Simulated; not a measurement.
The calculation used an electronic-structure code, DFT PBE, scalar-relativistic, plane waves, PAW. Cutoff 420 eV, Γ-centred meshes of about 0.25 Å⁻¹ or finer for metals and 0.3 Å⁻¹ for insulators (2π included), Gaussian smearing. Collinear spin where magnetic atoms keep a moment.

Temperature and zero-point effects are left out.

Two relaxed structures of IrBr2F:

1. (ferromagnetic moments up to 0.8 μB)

Space group C2/m (No. 12). a = 8.348 Å, b = 3.986 Å, c = 8.678 Å, α = 90.00°, β = 112.22°, γ = 90.00°
| atom | site | symmetry | x | y | z |
| --- | --- | --- | --- | --- | --- |
| Ir | 2a | 2/m | 0.0000 | 0.0000 | 0.0000 |
| Br | 4i | m | 0.0767 | 0.0000 | 0.2915 |
| F | 2b | 2/m | 0.0000 | 0.5000 | 0.0000 |

2. (ferromagnetic moments up to 0.2 μB)

Space group P4/nmm:1 (No. 129). a = 5.105 Å, b = 5.105 Å, c = 7.499 Å, α = 90.00°, β = 90.00°, γ = 90.00°
| atom | site | symmetry | x | y | z |
| --- | --- | --- | --- | --- | --- |
| Ir | 2c | 4mm | 0.0000 | 0.5000 | 0.9317 |
| Br | 2a | -4m2 | 0.0000 | 0.0000 | 0.0000 |
| Br | 2c | 4mm | 0.0000 | 0.5000 | 0.6168 |
| F | 2c | 4mm | 0.0000 | 0.5000 | 0.1994 |

Question: Which would you expect to be lower, and how large is the difference?

Answer: Cell 2 is lower, by 120 meV/atom. Cell 1 has space group C2/m (No. 12), 33.4 Å³/atom and no gap on its mesh; cell 2 has space group P4/nmm (No. 129), 24.4 Å³/atom and no gap. Counting Br or F atoms around Ir (for each partner element, those within 1.25 times its shortest distance or 1.15 times the sum of covalent radii, where it is the nearest in units of that sum or under 1.3), cell 1 has Ir 4 and cell 2 has Ir 6. Both come from trial cells of a structure search.

No dispersion correction is applied, so the spacing and binding between layers, chains or molecules are poorly described (C2/m, P4/nmm), and this can change margins and order among such cells. Spin–orbit coupling, which can matter for Ir, is left out. Another magnetic order may lie lower. Cells relaxed within their symmetry can be saddle points.

Wall-clock times, where recorded: PBE cell relaxation (2 runs, 4 to 8 atoms), 44 s to 2.1 min each on one thread; PBE phonon run, 1.9 min on 3 threads. They ran on AMD EPYC 9R45 (Zen 5). Launch command of the longest: `dft run input.yaml --threads 1 --pin off --max-ram 2560MiB --backend cpu --events-out ev --progress --plain --runs-dir out`. Each time covers all that its run computed. The hosts were shared, so the times are rough. The program was a development build.
